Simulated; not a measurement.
## Charge transition levels of Na started on a Zn site in wurtzite ZnO

Supercell of 96 atoms (a = 9.690 Å, b = 11.189 Å, c = 10.429 Å, α = 90.00°, β = 90.00°, γ = 90.00°), the single k point (¼, ¼, ¼) without its symmetry partners, the program with PAW and plane waves, without spin–orbit coupling. Each charge state was relaxed with PBEsol; where several starts ran, each row takes the lowest. The valence top and gap of the host come from its small cell on a dense mesh, with the band extrema sought between the mesh points, lined up by the mean potential. Energies hold the monopole and alignment terms (assumed dielectric constant 8.3) and put the Fermi level at the host's valence top.

Measured values that the calculation tries to reproduce:

- ZnO: 0.184 eV; Na_Zn acceptor hole activation energy above the valence band, from Arrhenius fit; conduction in an acceptor band at heavy doping, not the level of a lone acceptor (Critical increase in Na-doping facilitates acceptor band movements that yields ~180 meV shallow hole conduction in ZnO bulk crystals, 2017)

1 published value (0.18 eV) is left out: repeats beyond three, quantities of another kind, or a doubtful match of the object.

PBEsol (host gap 0.70 eV):

| charge | energy less that of q = +1 (eV) | moment (μB) | nearest atoms to the placed atom or the middle of the vacant sites (Å) |
| --- | --- | --- | --- |
| +1* | 0.000 | 0.0 | O 2.18, O 2.19, O 2.19, O 2.20 |
| 0* | -0.236 | 0.8 | O 2.17, O 2.18, O 2.18, O 2.20 |
| −1 | -0.067 | 0 (no spin) | O 2.17, O 2.17, O 2.18, O 2.20 |
| −2* | 2.196 | 0.0 | O 2.17, O 2.17, O 2.18, O 2.20 |

(1) Where do the PBEsol transition levels lie? A level (q/q′) is [E(q′) − E(q)]/(q − q′).

* the charge sits partly or wholly in a band of the host, so this cell can't place a level with this state, and a match or miss with it says little.

A level within a few tenths of an eV of an edge may be shallow, or near the edge only because that functional's gap is too small. A cell of this size at one k point can't place a shallow carrier.

Semilocal functionals tend to spread a hole or an electron that a hybrid traps.

By PBEsol the host's top filled band at this k point lies 0.10 eV below the valence top and its lowest empty band 0.96 eV above the conduction edge. A charge in those bands shifts the levels by as much, and the point-charge term doesn't apply to it.

A level outside the gap means that one of its two charge states isn't stable for a Fermi level in the gap, in this cell.

Answers

(1) Among the charges computed, from the valence top: (+1/0) at -0.24 eV (with a starred state), below the gap; (0/−1) at 0.17 eV (with a starred state); (−1/−2) at 2.26 eV (with a starred state), above the gap.

Against the measurements:

```csv
level of theory,level,counted,calculated (eV),measured (eV),miss (eV),"wall time of one state, shared host"
PBEsol,(0/−1),above the valence top,0.17 (with a marked state),0.18,-0.01,14 s on NVIDIA GB300 (relaxation)
```

Temperature, zero-point motion and, unless named, spin–orbit coupling are missing from the calculation, and the cell is finite; a miss isn't the functional's alone. A depth counted from an edge carries the error of the functional's gap, so a match can rest on a cancellation.

Sodium brings one valence electron fewer than the zinc it replaces, so a single acceptor is expected, with −1 as the state that fills the O 2p shell. The calculated (0/−1) level fits that picture in kind, but its closeness to the measured activation energy doesn't establish the acceptor's depth. Hybrid-functional work generally finds a deep acceptor, with the hole trapped on one oxygen beside Na and that Na–O bond clearly stretched. Here the four shortest Na–O distances in the neutral state stay nearly equal, which suggests that PBEsol misses this polaron because its self-interaction error favours a spread-out hole.

The distances hardly change from −1 to −2, as would be expected if the further electron enters Zn 4s-like conduction states rather than an orbital on Na, whose 3s level lies high. The Na–O contacts themselves are longer than the host's Zn–O bonds, reflecting the larger Na⁺ ion. Whether Na doping yields p-type material remains open, since interstitial Na, a donor that can compensate the acceptor, wasn't computed.
